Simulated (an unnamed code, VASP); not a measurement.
**Two plane-wave programs on MnS2**

File INCAR:

```
SYSTEM = MnS2
  PREC = Accurate
  ENCUT = 520
  EDIFF = 1E-6
  ISMEAR = -1
  SIGMA = 0.05
  LREAL = .FALSE.
  LASPH = .TRUE.
  NELM = 100
  ALGO = Normal
  ISIF = 2
  LWAVE = .FALSE.
  LCHARG = .FALSE.
  ISPIN = 2
  MAGMOM = 4 0 0
  LORBIT = 11
  LMAXMIX = 4
  GGA = PE
```

KPOINTS

```
regular mesh
0
G
  6 6 6
  0 0 0
```

The input POSCAR:

```
MnS2
1.0
    0.0000000000      2.8521457500      2.8521457500
    2.8521457500      0.0000000000      2.8521457500
    2.8521457500      2.8521457500      0.0000000000
Mn S
1 2
Direct
    0.0000000000      0.0000000000      0.0000000000
    0.2500000000      0.2500000000      0.2500000000
    0.7500000000      0.7500000000      0.7500000000
```

Contents of KPOINTS_OPT:

```
path GXWKGLUWLK,UX
10
line-mode
reciprocal
 0.0000000000  0.0000000000  0.0000000000  G
 0.5000000000  0.0000000000  0.5000000000  X

 0.5000000000  0.0000000000  0.5000000000  X
 0.5000000000  0.2500000000  0.7500000000  W

 0.5000000000  0.2500000000  0.7500000000  W
 0.3750000000  0.3750000000  0.7500000000  K

 0.3750000000  0.3750000000  0.7500000000  K
 0.0000000000  0.0000000000  0.0000000000  G

 0.0000000000  0.0000000000  0.0000000000  G
 0.5000000000  0.5000000000  0.5000000000  L

 0.5000000000  0.5000000000  0.5000000000  L
 0.6250000000  0.2500000000  0.6250000000  U

 0.6250000000  0.2500000000  0.6250000000  U
 0.5000000000  0.2500000000  0.7500000000  W

 0.5000000000  0.2500000000  0.7500000000  W
 0.5000000000  0.5000000000  0.5000000000  L

 0.5000000000  0.5000000000  0.5000000000  L
 0.3750000000  0.3750000000  0.7500000000  K

 0.6250000000  0.2500000000  0.6250000000  U
 0.5000000000  0.0000000000  0.5000000000  X
```

Contents of input.yaml:

```yaml
crystal:
  lattice:
    - [0.0, 2.85214575, 2.85214575]
    - [2.85214575, 0.0, 2.85214575]
    - [2.85214575, 2.85214575, 0.0]
  atoms:
    - { symbol: Mn, position: [0.0, 0.0, 0.0], spin: 4.0 }
    - { symbol: S, position: [0.25, 0.25, 0.25] }
    - { symbol: S, position: [0.75, 0.75, 0.75] }
hamiltonian:
  xc: pbe
  pseudopotentials: { kind: paw }
magnetization:
  spin_polarized: true
kpoints:
  mp_grid: { grid: [6, 6, 6] }
  band_path:
    path:
      - [[0.0, 0.0, 0.0], [0.5, 0.0, 0.5], [0.5, 0.25, 0.75], [0.375, 0.375, 0.75], [0.0, 0.0, 0.0], [0.5, 0.5, 0.5], [0.625, 0.25, 0.625], [0.5, 0.25, 0.75], [0.5, 0.5, 0.5], [0.375, 0.375, 0.75]]
      - [[0.625, 0.25, 0.625], [0.5, 0.0, 0.5]]
    npoints: 14
scf:
  occupations: { method: fermi_dirac, width: 0.05 }
  n_extra_bands: 7
output:
  forces: true
  stress: true
  eigenvalues: true
  fatbands: false
  write_density: true
  write_potential: true
  elf: true
  volumetric_format: npy
```

Measurements of this composition are mostly on another form, of space group No. 205.

Alike in both runs: task band structure; functional PBE; k mesh 6 × 6 × 6; occupations fermi-dirac, width 0.05 eV; collinear spin, ferromagnetic start.

```csv
,VASP,unnamed code
version,VASP 6.6.1,unnamed code
potentials or method,"VASP PAW PBE potentials, release 64 (Mn_pv, S)",unnamed-code PAW
plane-wave cutoff (eV),520,420
valence electrons in the cell,25,27
```

The unnamed code gave:

```
gap on the k mesh at the Fermi level (eV)                     : none
pressure (GPa)                                                : 3.1
net moment per atom (μB)                                      : 0.72
size of the moment on the site where the two differ most (μB) : 2.41
```

**Question.** What did VASP give for the same quantities?

**Answer.** gap on the k mesh at the Fermi level (eV): none; pressure (GPa): 3.1; net moment per atom (μB): 0.72; size of the moment on the site where the two differ most (μB): 2.49.

Site moments also hang on the region over which each program counts them. A gap of «none» marks a metal or a gap that the smearing closes. The two sets of potentials don't hold the same shells in valence.

Caveats: a cell with one magnetic atom can't hold antiferromagnetic order, which such compounds often take; semilocal functionals often make such compounds metallic where correlation or magnetic order opens a gap, which also shifts bond lengths.

Time and hardware:

- unnamed code: 5.2 s of wall time on 2 threads of an Arm Neoverse V2, started by `dft run input.yaml --threads 2 --pin off --max-ram 5632MiB --backend cpu --events-out ev --progress --plain --runs-dir out`.

Each run was timed once on a host shared with other jobs, which can slow it. A time includes anything else that the run computed. The unnamed code was a development build.
